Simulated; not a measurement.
Input

```yaml
crystal:
  lattice:
    - [0.0, 4.9823354386, 4.9823354386]
    - [4.9823354386, 0.0, 4.9823354386]
    - [4.9823354386, 4.9823354386, 0.0]
  atoms:
    - { symbol: Sr, position: [0.125, 0.125, 0.125] }
    - { symbol: Sr, position: [0.875, 0.875, 0.875] }
hamiltonian:
  xc: pbe
  pseudopotentials:
    kind: paw
    paw:
      Sr: "pseudopotentials/Sr.paw"
basis:
  ecutwfc: 420
  fft_grid_basis: typed
kpoints:
  mp_grid: { grid: [10, 10, 10], shift: [0, 0, 0] }
magnetization:
  spin_polarized: false
scf:
  occupations: { method: fermi_dirac, width: 0.1 }
output:
  stress: true
```

Terminal output

```
Engine: dft, x86_64-unknown-linux-gnu
Pseudopotentials: kind: paw
Pseudopotential: Sr, paw, valence charge 10, recommended cutoff 420 eV (normal) 
Functional definition: PBE
  parameter kappa = 0.804
  parameter beta = 0.06672455060314922
  exchange = pbe_x(kappa = kappa, mu = beta*pi^2/3)
  correlation = pbe_c(beta = beta)
Crystal: 2 atoms, lattice volume = 247.360 Å³
Basis set: ecut = 420 eV, 4909 PW (Γ)
Bands: 14, of which v1, the nominal top of the filled ones, is band 10 counted from 1 (9 counted from 0)
Symmetry: 48 space group operations
Space group: Fd-3m (ITA 227), of the structure as read, at distance tolerance 6.3e-5 Å
k-points: 47 of 1000
Non-local potential: Sr, projectors of the file, l = 0: 3, l = 1: 2, l = 2: 2
PAW form: soft (Blöchl's): semilocal exchange-correlation on the pseudo side does not see the compensation charge
PAW one-centre angular grid: Sr, 110 points (default); XC on 64 Gauss nodes
Initial density: superposition of atomic densities (neutral atoms: chi_scale 0, normalization atom), corrected by the library's trained network
Initial wavefunctions: pseudopotential atomic-orbital guess
Functional: x = pbe(κ = 0.804, μ = 0.2195149727645171), c = pbe(β = 0.06672455060314922)
SCF iter   1: F=—  HF=-7086.559055 eV  |F-HF|=—  |Δ(HF+E_count)|=         —  Δρ=8.11e-4  dr2=7.85e-3  ethr=1.77e-3  ⟨swp⟩=11.4  Hψ=11635  notcnv=0
automatic band count: the SCF goes on with 18 bands, as 14 were too few: the levels above may hold too much charge
SCF iter   2: F=—  HF=-7086.564333 eV  |F-HF|=—  |Δ(HF+E_count)|=   5.28e-3  Δρ=3.96e-4  dr2=2.45e-3  ethr=3.93e-5  ⟨swp⟩=2.2  Hψ=1474  notcnv=0
SCF iter   3: F=—  HF=-7086.565222 eV  |F-HF|=—  |Δ(HF+E_count)|=   8.89e-4  Δρ=9.91e-5  dr2=1.29e-4  ethr=1.23e-5  ⟨swp⟩=2.0  Hψ=976  notcnv=0
SCF iter   4: F=—  HF=-7086.565341 eV  |F-HF|=—  |Δ(HF+E_count)|=   1.19e-4  Δρ=2.74e-5  dr2=2.33e-6  ethr=6.47e-7  ⟨swp⟩=2.7  Hψ=1501  notcnv=0
SCF iter   5: F=—  HF=-7086.565272 eV  |F-HF|=—  |Δ(HF+E_count)|=   6.86e-5  Δρ=1.11e-5  dr2=2.93e-7  ethr=1.17e-8  ⟨swp⟩=2.4  Hψ=1575  notcnv=0
SCF iter   6: F=-7086.565273 eV  HF=-7086.565273 eV  |F-HF|=3.55e-8  |Δ(HF+E_count)|=   3.37e-7  Δρ=1.63e-6  dr2=1.03e-8  ethr=5.00e-10  ⟨swp⟩=6.0  Hψ=2755  notcnv=0
SCF 1 converged in 6 iterations: F = -7086.565273 eV  dr2 = 1.03e-8
SCF converged after 6 iterations
Free energy (F): -7086.565273 eV
Harris-Foulkes:  -7086.565273 eV  (|F-HF|=3.55e-8)
Internal energy: -7086.464914 eV  (E = F + TS)
E sigma→0 (E₀):  -7086.515093 eV
Entropy (-TS):   -0.100358 eV (-50.179 meV/atom)
Fermi energy:    1.065344 eV
--- Per-component energies (eV) ---
  E_band       = -370.079742
  E_kinetic    = 476.548099
  E_local      = -2068.629835  (includes V_loc(G=0)·N_el)
  E_nonlocal   = 407.475588
  E_hartree    = 604.782655
  E_xc         = -338.605329
  E_vxc        = -313.337018  (∫ρ·V_xc dr)
  E_paw        = -5389.606145  (= ΣΔE_a)
  E_vpaw       = -81.702763  (= ΣTr[D̂ρ^β])
  E_aug_tail   = -0.000002  (compensation charges beyond the density's cutoff)
  E_ewald      = -778.429946
  E_smearing   = -0.100358  (= −TS)
  E_closure    = 0.000000  (closes the sum)
  Σ components = -7086.565273   (vs F -7086.565273, Δ=0.00e0)
--- Stress (GPa, compression-positive) ---
       -0.248105      -0.000000       0.000000
       -0.000000      -0.248105       0.000000
       -0.000000       0.000000      -0.248105
  P = ⅓ Tr σ = -0.2481 GPa (-2.481 kbar)
```

Cost: the PBE equation of state behind this (2 atoms in its input) took 17 s of wall time on one thread (processor not recorded). The program was a development build.
